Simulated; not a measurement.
A trial cell of InGaN2, before relaxation:

```cif
data_structure
_symmetry_space_group_name_H-M 'P-4m2'
_symmetry_Int_Tables_number 115
_cell_length_a 3.5752
_cell_length_b 3.5752
_cell_length_c 5.0561
_cell_angle_alpha 90.000
_cell_angle_beta 90.000
_cell_angle_gamma 90.000
_cell_volume 64.63
loop_
_atom_site_label
_atom_site_type_symbol
_atom_site_symmetry_multiplicity
_atom_site_Wyckoff_symbol
_atom_site_fract_x
_atom_site_fract_y
_atom_site_fract_z
_atom_site_occupancy
In1 In 1 a 0.00000 0.00000 0.00000 1
Ga1 Ga 1 c 0.50000 0.50000 0.50000 1
N1 N 2 g 0.50000 0.00000 0.25000 1
```

Computed with an electronic-structure code, DFT PBE, scalar-relativistic, plane waves, PAW. Cutoff 420 eV, Gaussian smearing, Γ-centred meshes. Cell and atoms relax first on a coarse mesh and then on a converged one. In between, the cell is made exact in the group found at 0.06 Å. The steps can't lower the symmetry of their start. No spin polarisation in the relaxation; trial moments died out in a coarse test.

A guess keeps its type if space group and coordination stay and the shape of the cell changes little (axis ratios within about 15 %, angles within 6°); the volume may change.

Question: Does this structure survive the relaxation?

Answer: It keeps its type. The symmetry stays P-4m2 (No. 115). The volume per atom shrinks by 14.6 %, from 16.2 to 13.8 Å³. The shortest distance goes from 2.19 Å (Ga–N and In–N) to 2.00 Å (Ga–N). The ratio c/a of the conventional cell changes by a factor of 1.01. Counting neighbours within 15 % of an atom's shortest distance, the start has Ga 4, In 4, N 4 and the end Ga 4, In 4, N 4.

The zero of energy is the elements' standard structures at the same level (N₂ as a molecule); no fitted shifts are applied.

Question: At what energy does it end?

Answer: −0.107 eV/atom. It lies below the elements, which doesn't yet make it stable against other compounds or structures.

The last run used a 10×10×8 mesh (in the run's order of axes) for its 4-atom cell and Gaussian smearing of 0.01 eV. A later test with randomly moved atoms came back to the same energy, though modes that don't fit the test's cell weren't probed.

Wall time of the runs with 4 atoms in the input, where recorded: PBE single point (2 runs), 4.7 to 21 s each; PBE cell relaxation (2 runs), 33 to 79 s each. They ran on one thread of Arm Neoverse V1. Launch command: `dft run input.yaml --threads 1 --pin off --max-ram 2560MiB --backend cpu --events-out ev --progress --plain --runs-dir out`. Each time covers all that its run computed. The hosts were shared with other jobs. The program was a development build.
